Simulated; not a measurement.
**Impurities on the O site of cubic perovskite BaZrO3**

Calculated with an electronic-structure code (density functional theory, PAW, plane waves); no spin–orbit coupling unless a column names it. One impurity in a supercell of 40 atoms, the single k point (¼, ¼, ¼) without its symmetry partners; each charge state relaxed with PBEsol, HSE06 on those atoms; monopole and alignment terms included (assumed dielectric constant 40). Levels count from the host's valence top; its HSE06 gap is 4.74 eV. The valence top and gap of the host come from its small cell on a dense mesh, with the band extrema sought between the mesh points, lined up by the mean potential. Formation energies are for the neutral cell against the elements.

| impurity | charges by HSE06 | PBEsol levels (eV) | HSE06 levels (eV) | HSE06 formation energy, q = 0 (eV) |
| --- | --- | --- | --- | --- |
| C | 0, −1, −2 | (0/−1) 1.95; (−1/−2) 2.17 | (0/−1) 3.18; (−1/−2) 3.24 | 9.17 |
| I | +1, 0 | (+1/0) 3.71* | (+1/0) 4.73 | 10.17 |
| N | 0, −1 | (0/−1) 0.76 | (0/−1) 1.88 | 5.70 |
| P | 0, −1 | (0/−1) 1.97 | ? | ? |
| Sb | 0, −1 | (0/−1) 2.82 | (0/−1) 3.81 | 12.39 |
| Si | 0, −1, −2 | (0/−2) 3.48* | (0/−2) 4.50 | 11.31 |

The PBEsol gap is 3.17 eV. * one of the states holds its charge in a band of the host.

Q: Estimate what HSE06 gives for P.

A: In the rows shown HSE06 puts a level 1.07 eV above PBEsol on average (from 0.98 to 1.22). The runs gave: levels (0/−1) 2.93 eV; formation energy 8.54 eV.

Q: Marked levels aside, and among the charges listed, which impurities put an HSE06 level deep in the gap, over 0.25 eV from both edges?

A: C (0/−1) at 3.18 eV, C (−1/−2) at 3.24 eV, N (0/−1) at 1.88 eV, P (0/−1) at 2.93 eV, Sb (0/−1) at 3.81 eV. A missing neighbouring charge can remove a level.

Q: Which neutral impurity costs least, and which most, against the elements?

A: N least (5.70 eV), Sb most (12.39 eV). Growth conditions shift each value by chemical potentials that competing compounds bound.

Levels near an edge or beyond it may be shallow or unbound states, which a cell of this size at one k point can't place; PBEsol levels can also lie there because its gap is too small. HSE06 on PBEsol atoms lacks the distortion that can trap a hole or an electron here. States run without spin whose shell looked open are left out.

Time and hardware: 66 of the runs behind this took 1.1 s to 16 min of wall time each (median 26 s), on 2 to 8 threads of various AMD EPYC, Arm Neoverse and Intel Xeon processors (where recorded), plus one NVIDIA GB200 or GB300 or H100 GPU for 39 of the runs. Among them: PBEsol single point (11 runs), 1.1 to 50 s each on 2 to 8 threads, plus one NVIDIA GB300 GPU for 5 of the runs; HSE06 single point (25 runs), 3.9 s to 16 min each on 2 to 8 threads, plus one NVIDIA GB200 or GB300 or H100 GPU for 17 of the runs; PBEsol relaxation (14 runs, 40 atoms), 5.9 s to 2.4 min each on one NVIDIA GB200 or GB300 or H100 GPU, with 2 to 8 threads. This isn't a like-for-like benchmark. Some machines were shared with other jobs. The program was a development build.
